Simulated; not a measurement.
**From a trial cell to the properties of LuP in the zincblende structure**

Level of theory: DFT, r²SCAN, scalar-relativistic, no spin polarisation; plane waves to 500 eV with PAW datasets, Γ-centred 6×6×6 mesh, 0.05 eV Gaussian smearing. The datasets are the program's generated set soft_2.

This is a trial structure: such lanthanide and actinide compounds mostly take the rock-salt structure.

Starting cell:

```
Lu P
1.0
     0.00000    3.06197    3.06197
     3.06197    0.00000    3.06197
     3.06197    3.06197    0.00000
Lu P
1 1
Direct
  0.00000 0.00000 0.00000
  0.25000 0.25000 0.25000
```

The steps in volume:

```csv
run,level,k-mesh,kind,V (Å³/atom),P (GPa),E − E(final) (meV/atom),gap on the mesh (eV)
1,"PBE, 420 eV",6×6×6,fixed cell,28.71,1.1,–,1.67
2,"PBE, 420 eV",6×6×6,fixed cell,28.92,0.6,–,1.68
3,"PBE, 420 eV",6×6×6,fixed cell,29.23,0.0,–,1.69
4,r²SCAN,6×6×6,fixed cell,29.23,-0.7,0.8,2.00
5,r²SCAN,6×6×6,fixed cell,29.09,-0.4,0.3,1.99
6,r²SCAN,6×6×6,fixed cell,28.90,0.0,0.0,1.98
```

The cell is relaxed to zero pressure at this level.

The final structure (symmetry read at 0.01 Å). It takes space group F-43m (No. 216, cubic). The conventional cell has a = 6.137 Å, b = 6.137 Å, c = 6.137 Å, α = 90.00°, β = 90.00°, γ = 90.00°. Lu (site symmetry -43m) has 4 P at 2.66 Å as nearest neighbours. Around P (site symmetry -43m) lie 4 Lu at 2.66 Å. (Shells end 15 % past the nearest neighbour.)

- At the final geometry the gap, band path included, is 1.98 eV.
- The equation of state gives B0 = 63 GPa and B0′ = 3.7.
- The elastic tensor is positive definite (smallest eigenvalue 12.4 GPa).
- Against the elements' standard states, run alike and uncorrected, the formation energy is -1.25 eV/atom.

**Reading the result.**

Formal charges Lu³⁺, P³⁻ balance and leave closed shells on every ion, so a band insulator is expected, and the gap is 1.98 eV.

Within 0.6 eV of the edges the projected states are 74 % P 3p at the top of the valence band and 92 % Lu 5d at the bottom of the conduction band. The valence edge mixes anion p with metal states, so the bond is partly covalent and the gap isn't a plain transfer from P to Lu.

Bader charges against formal ones: Lu +1.82 (+3), P −1.82 (−3). The cations give up 61 % of the formal charge; Bader charges stay under formal ones because the anions' density reaches into the cations' basins, the more so the higher the formal charge and the softer the anion.

Kohn–Sham gaps of semilocal functionals lie under measured ones, often by a third or more. For elements this heavy, spin–orbit coupling would shift levels and gaps; it isn't included here.

Wall-clock times with 2 atoms in the input, where recorded: PBE single point (3 runs), 0.55 to 0.7 s each; r2SCAN single point (9 runs), 1.3 to 13 s each; r2SCAN elastic-constant run, 24 s. They ran on 2 threads of AMD EPYC 9R45 (Zen 5). Launch command: `dft run input.yaml --threads 2 --pin off --max-ram 2662MiB --backend cpu --events-out ev --progress --plain --runs-dir out`. This isn't a like-for-like benchmark. The hosts were shared, and the program was a development build.
